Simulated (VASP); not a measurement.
Here is a VASP 6.6.1 calculation.

The input INCAR:

```
PREC     = Accurate       # precision mode
ENCUT    = 520            # plane-wave cutoff, eV
EDIFF    = 1E-6           # SCF threshold, eV
ISMEAR   = 0              # smearing method
SIGMA    = 0.1            # smearing width, eV
LREAL    = F              # projectors in reciprocal space
LASPH    = T              # aspherical terms in the spheres
NELM     = 60             # most SCF steps
ALGO     = Fast           # electronic algorithm
ISIF     = 2              # what is computed and relaxed
LWAVE    = F              # write WAVECAR
LCHARG   = T              # write CHGCAR
GGA      = PE             # functional
LELF     = T              # ELF
LVHAR    = T            
NBANDS   = 40             # bands
```

Contents of KPOINTS:

```
Automatic mesh
0
Gamma
  10 10 10
```

Contents of POSCAR:

```
Ge3N4
1.0
    4.1551917317      0.0000000000      0.0000000000
    0.0000000000      4.1551917317      0.0000000000
    0.0000000000      0.0000000000      4.1551917317
Ge N
3 4
Direct
    0.5000000000      0.5000000000      0.0000000000
    0.0000000000      0.5000000000      0.5000000000
    0.5000000000      0.0000000000      0.5000000000
    0.5000000000      0.5000000000      0.5000000000
    0.5000000000      0.0000000000      0.0000000000
    0.0000000000      0.5000000000      0.0000000000
    0.0000000000      0.0000000000      0.5000000000
```

Potentials or basis: VASP PAW PBE potentials, release 64 (Ge_d, N).

Launch:

```bash
$ cat potpaw_PBE.64/Ge_d/POTCAR potpaw_PBE.64/N/POTCAR > POTCAR
$ mpirun -np 1 vasp_std > vasp.out
```

Task: Predict the pressure.

Result: 0.3 GPa.

Task: Predict the band gap on the k mesh.

Result: None (metal or under the smearing width).

Timing: the PBE single point behind this (7 atoms in its input) took 96 s of wall time on one MPI rank of AMD EPYC 9R45 (Zen 5). The host was shared, so the time is rough.
